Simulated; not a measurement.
# What a trial cell of Al3C relaxes into

Theory: DFT PBE, scalar-relativistic, plane waves, PAW. Cutoff 420 eV, Γ-centred k mesh, Gaussian smearing, no spin polarisation in the final step.

Al3C was placed on the sites of a reported ReO3 cell (P6_322, No. 182), with C in place of Re, Al in place of O, at a guessed volume.

```yaml
crystal:
  lattice:
    - [5.45384, 0.00000, 0.00000]
    - [-2.72692, 4.72317, 0.00000]
    - [0.00000, 0.00000, 5.03986]
  atoms:
    - { symbol: Al, position: [0.33330, 0.00000, 0.00000] }
    - { symbol: Al, position: [0.33330, 0.33330, 0.50000] }
    - { symbol: Al, position: [0.00000, 0.33330, 0.00000] }
    - { symbol: Al, position: [0.66670, 0.00000, 0.50000] }
    - { symbol: Al, position: [0.66670, 0.66670, 0.00000] }
    - { symbol: Al, position: [0.00000, 0.66670, 0.50000] }
    - { symbol: C, position: [0.33333, 0.66667, 0.25000] }
    - { symbol: C, position: [0.66667, 0.33333, 0.75000] }
```

Cell and atoms relax at zero pressure; the relaxation can't lower the symmetry of the start. After a coarse first stage the cell is made exact in the group found at 0.06 Å.

Energies over the elements count from the elements' standard structures at the same level, with no empirical corrections.

**Question.** What does it relax into?

**Answer.** It keeps P6_322 (No. 182). Conventional cell: a = 5.229 Å, c = 4.578 Å. Al has 2 C at 2.11 Å; C is coordinated by 6 Al at 2.11 Å.

Space group P6_322 (No. 182). a = 5.229 Å, b = 5.229 Å, c = 4.578 Å, α = 90.00°, β = 90.00°, γ = 120.00°
```
atom site symmetry x y z
  Al    6g       .2.  0.3232  0.0000  0.0000
   C    2c       3.2  0.3333  0.6667  0.2500
```

**Question.** What are its volume, energy, density and gap?

**Answer.** The volume per atom is 13.55 Å³, the density is 2.85 g/cm³ and the energy over the elements is 0.27 eV/atom. The gap on the 12×12×8 mesh is 0 eV (a metal).

The final run used a 12×12×8 mesh on its 8-atom cell and 0.10 eV smearing. For metals, differences of a few meV/atom aren't resolved. A structure relaxed within its symmetry needn't be a true minimum.

Cost: 3 runs of about 2.6 core-minutes in all, on Arm Neoverse V1 (shared hosts).